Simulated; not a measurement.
## A Ga vacancy in zincblende GaP, 63 atoms, charge −2

All numbers come from an electronic-structure code (PAW, plane waves, no spin–orbit coupling) at the single k point (¼, ¼, ¼) without its symmetry partners. The atoms were relaxed with PBEsol in a fixed cell; other functionals are single points on those atoms unless said otherwise. The valence top and gap of the host come from its small cell on a dense mesh, with the band extrema sought between the mesh points, lined up by the mean potential, PBEsol gap 1.45 eV, r²SCAN gap 1.83 eV. The charge correction uses an assumed dielectric constant of 11.1.

Cell: a = 10.877 Å, b = 10.877 Å, c = 10.877 Å, α = 90.00°, β = 90.00°, γ = 90.00°.

Nearest atoms after relaxation, from the placed atom (for vacancies from the middle of the vacant sites): P at 2.00 Å, P at 2.15 Å, P at 2.15 Å, P at 2.18 Å.

Chemical potentials μ are those of reference phases of the elements at zero temperature by the same functional (the usual solids, diamond for C, grey Sn, and the molecules H2, N2, O2, F2, Cl2, Br2 and S8).

```csv
functional,E(defect) − E(host) − Σ nμ + q·E_VBM (eV),monopole (eV),alignment (eV),formation energy at E_F = VBM (eV),moment (μB),"wall time, shared host"
PBEsol,3.98,0.68,0.17,4.83,1.0,17 s on NVIDIA H100 (relaxation)
r²SCAN,4.63,0.68,0.19,5.50,1.0,18 s on NVIDIA H100
```

Question: How does the monopole term follow by hand for this cubic cell?

Answer: q²·α·e²/(4πε₀)/(2εL) with the Madelung constant α = 2.837 and e²/4πε₀ = 14.40 eV·Å: 4 × 2.837 × 14.40 / (2 × 11.1 × 10.877) = 0.68 eV.

r²SCAN one-electron levels near the gap (the ten most localised at most), from the host's valence top, not corrected for the charge's images:

```tsv
level (eV)	spin	filling	atoms sharing it	element of the atom with most weight
-0.17	up	1.00	24.4	spread
0.00	up	1.00	11.8	P
0.12	down	0.95	9.8	P
0.18	down	0.05	9.4	P
2.04	up	0.00	54.1	spread
2.04	up	0.00	61.2	spread
2.05	down	0.00	53.7	spread
2.05	down	0.00	61.0	spread
2.06	down	0.00	48.7	spread
2.06	up	0.00	48.8	spread
```

The charge may sit partly in a band of the host, at the cell's one k point and not at the band edge; then the formation energy is too high and the charge correction doesn't apply as it stands.

All elements are taken at their own reference at once; growth conditions shift these energies, within the limits that competing phases set.

One k point and a cell of this size can leave errors of several tenths of an eV in such numbers.
